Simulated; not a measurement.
**MgF2: the cell at several levels of theory**

Aim: relax MgF2 as a 1T monolayer with PBE, r2SCAN, PBEsol, LDA and HSE06 and see how far the functionals disagree on the cell. This is a trial cell built on a prototype, not taken from a measured structure, and it needn't be the compound's ground state.

Code: an electronic-structure code. PAW datasets, plane waves, zero pressure. No spin polarisation and no zero-point or thermal motion; the cell was built from a prototype and may be hypothetical.

**1. Starting point**

The sheet's in-plane cell has a = 2.643 Å, b = 2.643 Å (γ = 120.0°), and its outermost atoms lie 2.15 Å apart along the normal. Around Mg lie 6 F at 1.87 Å; around F lie 3 Mg at 1.87 Å.

The structure in full:

```
CELL_PARAMETERS angstrom
2.64330 0.00000 0.00000
-1.32165 2.28917 0.00000
0.00000 0.00000 18.00000
ATOMIC_POSITIONS crystal
Mg 0.00000 0.00000 0.50000
F 0.33333 0.66667 0.55967
F 0.66667 0.33333 0.44033
```
Periodic in the plane only; c spans the vacuum.

**2. Relaxing with PBE**

File input.yaml:

```yaml
crystal:
  lattice:
    - [2.64330018, 0.0, 0.0]
    - [-1.32165009, 2.2891651057, 0.0]
    - [0.0, 0.0, 18.0]
  atoms:
    - { symbol: Mg, position: [0.0, 0.0, 0.5] }
    - { symbol: F, position: [0.3333333333, 0.6666666667, 0.5596707435] }
    - { symbol: F, position: [0.6666666667, 0.3333333333, 0.4403292565] }
  periodic: [true, true, false]
kpoints:
  mp_grid: { grid: [12, 12, 1] }
hamiltonian:
  xc: pbe
scf:
  occupations: { method: fermi_dirac, width: 0.02 }
relax:
  f_tol: 0.005
  cell: {}
```

The run is started by

```
$ dft run input.yaml --threads 4 --pin off --max-ram 5529MiB --backend cpu --events-out ev --progress --plain --runs-dir out
```

Further steps of the session: r2SCAN: cell and atoms; Relaxing with PBEsol; Relaxing with LDA; HSE06: cell and atoms.

Q: Predict the outcome of this session. Wanted: for each run, a; area; SCF geometries.

The runs gave:

| level | a (Å) | area (Å²/atom) | SCF geometries |
| --- | --- | --- | --- |
| PBE | 3.110 | 2.793 | 12 |
| r2SCAN | 3.062 | 2.707 | 6 |
| PBEsol | 3.077 | 2.733 | 8 |
| LDA | 3.025 | 2.642 | 8 |
| HSE06 | 3.074 | 2.728 | 5 |

What this shows: The first relaxation changed the area by +38.5 % from the start. LDA gives the smallest cell and PBE the largest; they differ by 5.7 % in area, a mean of 2.8 % in length. The meshes differ: PBE 12×12×1, r2SCAN 12×12×1, PBEsol 12×12×1, LDA 12×12×1, HSE06 6×6×1.

Wall time of the runs with 3 atoms in the input: LDA relaxation, 13 s; PBEsol relaxation, 14 s; PBE relaxation, 20 s; r2SCAN relaxation, 28 s; HSE06 relaxation, 3.2 min. They ran on 4 threads (processor not recorded). This isn't a like-for-like benchmark. The program was a development build.
